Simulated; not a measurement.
Crystal: TiP.

```
CELL_PARAMETERS angstrom
0.00000 2.77530 2.77530
2.77530 0.00000 2.77530
2.77530 2.77530 0.00000
ATOMIC_POSITIONS crystal
Ti 0.50000 0.50000 0.50000
P 0.25000 0.25000 0.25000
```

The cell was built by a generator and needn't be a form met in nature.

Base run:

```yaml
Program: an electronic-structure code
Functional: LDA
Potentials_or_basis: built-in PAW
Cutoff: "420 eV (not typed: the program's choice for these potentials)"
k_mesh: 8 × 8 × 8
Occupations: fermi-dirac, width 0.05 eV
Spin: no spin polarisation
Hubbard_terms: Ti d U = 4 eV
```

Its results: band gap on the k mesh none (metal or under the smearing width); pressure -1.5 GPa.

The run is repeated on the same cell with these changes: hubbard terms from Ti d U = 4 eV to Ti d U = 8 eV. What comes out?

Band gap on the k mesh none (metal or under the smearing width); pressure 2.7 GPa.

Caveats: U without spin polarisation on a metal has little footing; the PAW data sets come from PBE, with cores solved anew for the run's functional, which leaves a small shift of forces and pressure; the U is typed as a test and isn't derived for this compound.

Time and hardware: of two timed runs behind this (LDA+U band structure; inputs of 2 atoms), the shorter needed 1.2 s of wall time and the longer 1.4 s, on 2 threads of AMD EPYC 9R45 (Zen 5). The hosts were shared, so the times are rough. The program was a development build.
